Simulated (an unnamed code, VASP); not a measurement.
One calculation of V, two programs

The input INCAR:

```
SYSTEM = V
PREC = Accurate ; ENCUT = 600
EDIFF = 1E-6 ; ISMEAR = 0
SIGMA = 0.1 ; LREAL = .False.
LASPH = .True. ; NELM = 100
ALGO = Fast ; ISIF = 3
LWAVE = .False. ; LCHARG = .False.
GGA = PE ; IBRION = 2
NSW = 90 ; EDIFFG = -0.04
```

The input KPOINTS:

```
Automatic mesh
0
Gamma
  6 6 4
  0 0 0
```

The input POSCAR:

```
V
1.0
    3.4057518926      0.0000000000      0.0000000000
   -1.7028759463      2.9494676580      0.0000000000
    0.0000000000      0.0000000000      5.6194906228
V
4
Direct
    0.3333333333      0.6666666667      0.4375000000
    0.6666666667      0.3333333333      0.9375000000
    0.6666666667      0.3333333333      0.5625000000
    0.3333333333      0.6666666667      0.0625000000
```

Input for the unnamed code:

```yaml
crystal:
  lattice:
    - [3.4057518926, 0.0, 0.0]
    - [-1.7028759463, 2.949467658, 0.0]
    - [0.0, 0.0, 5.6194906228]
  atoms:
    - { symbol: V, position: [0.3333333333, 0.6666666667, 0.4375] }
    - { symbol: V, position: [0.6666666667, 0.3333333333, 0.9375] }
    - { symbol: V, position: [0.6666666667, 0.3333333333, 0.5625] }
    - { symbol: V, position: [0.3333333333, 0.6666666667, 0.0625] }
basis:
  ecutwfc: 420
kpoints:
  mp_grid: { grid: [6, 6, 4] }
hamiltonian:
  xc: pbe
scf:
  occupations: { method: gaussian, width: 0.1 }
  lower_state_search: "off"
output:
  forces: true
  stress: true
  eigenvalues: true
relax:
  adjacent_minimum: "off"
  f_tol: 0.04
  max_steps: 70
  cell: { stress_tol: 0.4 }
```

Alike in both runs: task relaxation of cell and atoms; functional PBE; k mesh 6 × 6 × 4; occupations gaussian, width 0.1 eV; no spin polarisation.

|  | VASP | unnamed code |
| --- | --- | --- |
| version | VASP 6.6.1 | unnamed code |
| potentials or method | VASP PAW PBE potentials, release 64 (V_sv) | scalar-relativistic, plane waves, PAW |
| plane-wave cutoff (eV) | 600 | 420 |
| valence electrons in the cell | 52 | 52 |

```csv
,VASP,unnamed code,unnamed code less VASP
"gap on the k mesh at the Fermi level, each at its own relaxed structure (eV)",none,none,-
relaxed volume (Å³/atom),13.95,13.95,+0.006
relaxed cell length with the largest relative difference (Å),8.312,8.318,+0.0061
energy change over the relaxation (meV/atom),-2302,-2288,+13.4
```

A gap of «none» marks a metal or a gap that the smearing closes.
